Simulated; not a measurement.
All numbers below come from an electronic-structure code, DFT PBE, scalar-relativistic, plane waves, PAW. All cells share a 420 eV cutoff and Γ-centred k meshes spaced at most about 0.3 Å⁻¹ (about 0.25 or finer for metals, 2π included). No spin polarisation.

Energies over the elements count from the elements' standard structures at the same level, with no fitted energy shifts. The references include grey tin.

All energies are static (0 K, no zero-point motion). Only the structures computed here compete, so a lower one can exist. The reference form of Se is held partly by dispersion forces, which this level lacks.

A search for SnGe3Se4 gave 5 distinct relaxed structures. Coordination counts Ge or Se atoms around Sn (for each partner element, those within 1.25 times its shortest distance or 1.15 times the sum of covalent radii, where it is the nearest in units of that sum or under 1.3). Cells relaxed within their symmetry can be saddle points.

Q: What is the best candidate for SnGe3Se4?

A: The one with Sn and Ge ordered on rock salt sites, space group R-3m (No. 166), reached from: Sn and Ge ordered on rock salt sites. It has a = 4.070 Å, c = 40.045 Å, 23.9 Å³/atom, a gap of 0.06 eV on the mesh. Sn has 6 Se at 2.99 Å; Ge on a site of symmetry 3m is surrounded by 6 Se at 2.84–2.85 Å; Ge on a site of symmetry -3m is surrounded by 6 Se at 2.85 Å; Se on its first site is surrounded by 6 Ge at 2.84–2.85 Å; 1 more site not described. Its energy over the elements is −0.261 eV/atom. Whether it is stable depends on the other phases of the system, which aren't compared here. An observed structure of this formula, if there is one, may be missing.

```cif
data_structure
_symmetry_space_group_name_H-M 'P 1'
_symmetry_Int_Tables_number 1
_cell_length_a 13.5536
_cell_length_b 13.5536
_cell_length_c 13.5536
_cell_angle_alpha 17.269
_cell_angle_beta 17.269
_cell_angle_gamma 17.269
_cell_volume 191.46
loop_
_atom_site_label
_atom_site_type_symbol
_atom_site_fract_x
_atom_site_fract_y
_atom_site_fract_z
_atom_site_occupancy
Sn1 Sn 0.50000 0.50000 0.50000 1
Ge1 Ge 0.74689 0.74689 0.74689 1
Ge2 Ge 0.00000 0.00000 0.00000 1
Ge3 Ge 0.25311 0.25311 0.25311 1
Se1 Se 0.37350 0.37350 0.37350 1
Se2 Se 0.62650 0.62650 0.62650 1
Se3 Se 0.87965 0.87965 0.87965 1
Se4 Se 0.12035 0.12035 0.12035 1
```

Q: How much higher is the Pmmm structure with 24.0 Å³/atom and coordination Sn 6 (reached from: Sn and Ge ordered on rock salt sites)?

A: 10 meV/atom. It has no gap on its mesh.

Q: How much higher is the I4/mmm structure with 24.1 Å³/atom and coordination Sn 6 (reached from: Sn and Ge ordered on rock salt sites)?

A: 15 meV/atom. It has no gap on its mesh.
